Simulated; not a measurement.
**Computed properties of In3P2N (ordering on zincblende)**

All numbers come from an electronic-structure code. No magnetic order and no zero-point or thermal motion; the cell was built from a prototype and may be hypothetical.

In3P2N as one 6-atom ordering (P3m1) on the zincblende lattice, relaxed with r2SCAN. N has 4 In at 2.17–2.36 Å; P has 4 In at 2.49–2.55 Å; P has 4 In at 2.49–2.53 Å; In has 3 N at 2.36 Å and 1 P at 2.55 Å; In has 4 P at 2.49–2.53 Å; In has 1 N at 2.17 Å and 3 P at 2.49 Å.

Space group P3m1 (No. 156). a = 3.965 Å, b = 3.965 Å, c = 9.782 Å, α = 90.00°, β = 90.00°, γ = 120.00°
```
atom  site  symmetry       x       y       z
   N    1a       3m.  0.0000  0.0000  0.0002
   P    1b       3m.  0.3333  0.6667  0.3181
   P    1c       3m.  0.6667  0.3333  0.6772
  In    1b       3m.  0.3333  0.6667  0.0575
  In    1c       3m.  0.6667  0.3333  0.4184
  In    1a       3m.  0.0000  0.0000  0.7786
```

Relaxed lattice by functional, symmetry kept:
```json
{"functional": "PBE", "k mesh": "12×12×4", "a (Å)": "4.003", "c (Å)": "9.878", "volume (Å³/atom)": "22.84"}
{"functional": "r2SCAN", "k mesh": "6×6×2", "a (Å)": "3.965", "c (Å)": "9.782", "volume (Å³/atom)": "22.19"}
```

On this one geometry the levels give:
```json
{"level": "PBE", "k mesh": "12×12×4", "gap (eV)": "none (overlap 0.13)", "kind": "–", "edges": "–", "least direct gap (eV)": "–", "rough cost": "70 core-seconds"}
{"level": "PBE+SOC", "k mesh": "12×12×4", "gap (eV)": "none (overlap 0.10)", "kind": "–", "edges": "–", "least direct gap (eV)": "–", "rough cost": "6 core-minutes"}
{"level": "r2SCAN", "k mesh": "12×12×4", "gap (eV)": "none (overlap 0.08)", "kind": "–", "edges": "–", "least direct gap (eV)": "–", "rough cost": "110 core-seconds"}
```
All runs use a smearing of 0.02 eV.
Wave cutoffs: 420 eV, 500 eV (r2SCAN).
Points off the special ones are mesh points or PBE's searched band edges, reused at the other levels.
Costs come from shared machines and give only the order; PBE's includes the band path. The runs had 4 threads of Arm Neoverse V1, on a shared host.

r2SCAN gives no gap: the lowest nominally empty band dips 0.08 eV below the top of the last filled one (its bottom at Γ–M (0.17 of the way from Γ), the top at Γ), so the cell is a metal or semimetal at this level. With PBE+SOC the bands overlap by 0.10 eV (counted from 1, band 54 peaks at Γ and band 55 bottoms out at Γ–M (0.20 of the way from Γ)): no gap.

No level opens a gap, but no hybrid is among them, and semilocal functionals can close a real gap.

Only the levels marked +SOC include spin-orbit coupling.
